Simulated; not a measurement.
The cell is a 12-atom cell of Zr3SnO8 built on tetragonal HfO2 (relaxed group Pmm2); cell and atoms were relaxed with r2SCAN. The symmetry is Pmm2 (No. 25, orthorhombic); a = 3.576 Å, b = 7.219 Å, c = 5.293 Å in the conventional setting, 11.39 Å³ an atom. Zr is surrounded by 8 O at 2.06–2.41 Å; Zr is surrounded by 8 O at 2.04–2.49 Å; O is surrounded by 1 Sn at 2.02 Å and 3 Zr at 2.10–2.43 Å; O is surrounded by 4 Zr at 2.08–2.41 Å; O is surrounded by 4 Zr at 2.06–2.41 Å; O is surrounded by 3 Zr at 2.05–2.40 Å and 1 Sn at 2.50 Å; Sn is surrounded by 8 O at 2.02–2.50 Å; O is surrounded by 2 Zr at 2.04 Å and 2 Sn at 2.44 Å (further sites aren't listed).

```cif
data_structure
_symmetry_space_group_name_H-M 'Pmm2'
_symmetry_Int_Tables_number 25
_cell_length_a 3.5762
_cell_length_b 7.2187
_cell_length_c 5.2926
_cell_angle_alpha 90.000
_cell_angle_beta 90.000
_cell_angle_gamma 90.000
_cell_volume 136.63
loop_
_atom_site_label
_atom_site_type_symbol
_atom_site_symmetry_multiplicity
_atom_site_Wyckoff_symbol
_atom_site_fract_x
_atom_site_fract_y
_atom_site_fract_z
_atom_site_occupancy
Zr1 Zr 1 c 0.50000 0.00000 0.50584 1
Zr2 Zr 2 g 0.00000 0.75192 0.00090 1
O1 O 2 h 0.50000 0.74689 0.31213 1
O2 O 1 a 0.00000 0.00000 0.19963 1
O3 O 1 a 0.00000 0.00000 0.69754 1
O4 O 2 h 0.50000 0.75454 0.81092 1
Sn1 Sn 1 d 0.50000 0.50000 0.49186 1
O5 O 1 b 0.00000 0.50000 0.17714 1
O6 O 1 b 0.00000 0.50000 0.68008 1
```

The questions ask for values computed with an electronic-structure code on this geometry. Note: simulated data, non-magnetic, for a generated structure that need not be the stable one.

Given (8×4×6 mesh): PBE gives an indirect gap of 2.90 eV, from S–Y (0.20 of the way from S) to Γ; the least direct gap is 2.96 eV at Γ.

(1) Estimate the gap with PBE+SOC on 8×4×6.

(2) Estimate the gap with PBE0 on 4×2×4.

(3) Order these levels by the gap that they give, smallest first.
A. r2SCAN
B. PBE
C. HSE06
D. PBE0

(4) What are ε∞ and the Born charges with r2SCAN?

(5) Relaxed again with PBEsol, is the cell stable at the zone centre, and where do its optical modes lie?

Results:

(1) The PBE+SOC gap is indirect, 2.90 eV (S–Y (0.23 of the way from S) to Γ), below the direct gap of 2.97 eV at Γ. The gap differs by 0.00 eV from PBE's.

(2) PBE0 gives an indirect gap of 5.18 eV, from S–Y (0.23 of the way from S) to Γ; the least direct gap is 5.25 eV at Γ. The gap differs by +2.28 eV from PBE's.

(3) B (2.90 eV), A (3.46 eV), C (4.44 eV), D (5.18 eV).

(4) The electronic dielectric tensor ε∞ is 5.18, 5.12 and 4.61 along x, y and z. Born charges, averaged over directions: Zr +5.36 to +5.39, O -2.72 to -2.24, Sn +4.53 e. The program notes that the ground state's band table doesn't vouch for all the bands that the response reads.

(5) All optical modes at Γ are real, from 60 to 684 cm⁻¹ without the longitudinal term; this says nothing of other wave vectors. With the long-range field the highest mode reaches 725 cm⁻¹. By the program's warning the force constants, and with them frequencies and ε⁰, aren't converged on this mesh.

Only the levels marked +SOC include spin-orbit coupling.

Where an edge lies off the special points, it is a point of the mesh or the k point where a search put PBE's edge or least direct gap, reused for the other functionals, whose own edges may lie a little apart.

The meshes of the hybrids are coarse, so their gaps aren't converged to the digits shown.

Run times: 10 timed runs behind this needed 8.4 to 82 s of wall time each (median 64 s), on one NVIDIA H100 GPU, with 2 threads of AMD EPYC 7R13 (Zen 3). For example: PBE band structure, 8.4 s; r2SCAN single point, 12 s; PBE0 single point, 59 s; PBE relaxation, 69 s; PBEsol relaxation, 74 s; r2SCAN relaxation, 82 s. This isn't a like-for-like benchmark. The hosts were shared with other jobs. The program was a development build.
